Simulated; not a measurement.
Stability of a relaxed cell of B2Br

Atoms and cell were relaxed at zero pressure (46.1 % in volume from the start). The relaxed cell:

```xyz
3
Lattice="3.0749 0.0000 0.0000 -1.5375 2.6630 0.0000 0.0000 0.0000 5.2323" Properties=species:S:1:pos:R:3 pbc="T T T"
B     0.0000    1.7753    2.6162
B     1.5375    0.8877    2.6162
Br    0.0000    0.0000    0.0000
```

Space group P6/mmm (No. 191); conventional cell a = 3.075 Å, b = 3.075 Å, c = 5.232 Å, α = 90.00°, β = 90.00°, γ = 120.00°.

All energies were calculated with an electronic-structure code (r2SCAN; 500 eV; 10×10×11 Γ-centred mesh; fermi-dirac occupations of width 0.100 eV). Spin: none; no U, no spin-orbit coupling.

Problem. What is its formation energy?

Solution. 0.975 eV an atom at 0 K against the elements' lowest computed crystals and the free molecules of gases, with no empirical correction.

Problem. Does it lie on the convex hull?

Solution. Among the phases that we computed and relaxed alike, the lowest mixture with other formulas is 56 % B + 44 % BBr$_{3}$ (shares of atoms). The cell lies 1236 meV an atom above it, so it would gain by splitting into them.

The start was: a known structure type with other elements put in, at an estimated volume. An invented cell need not be a known compound.

Caveats: an odd electron count without spin, so a state with a moment may lie lower; differences under 20 meV an atom lie within the error of meshes and cutoff; the relaxation keeps the start's symmetry, so a distorted cell may lie lower; a metal without spin among anions, where moments or a distortion may lower the energy; no dispersion correction, which matters between weakly bound layers.

Run time: the run behind this (3 atoms in its input) needed 75 s of wall time on 2 threads of Arm Neoverse V2. Command: `dft run input.yaml --threads 2 --pin off --max-ram 3584MiB --backend cpu --events-out ev --progress --plain --runs-dir out`. The host was shared, and the program was a development build.
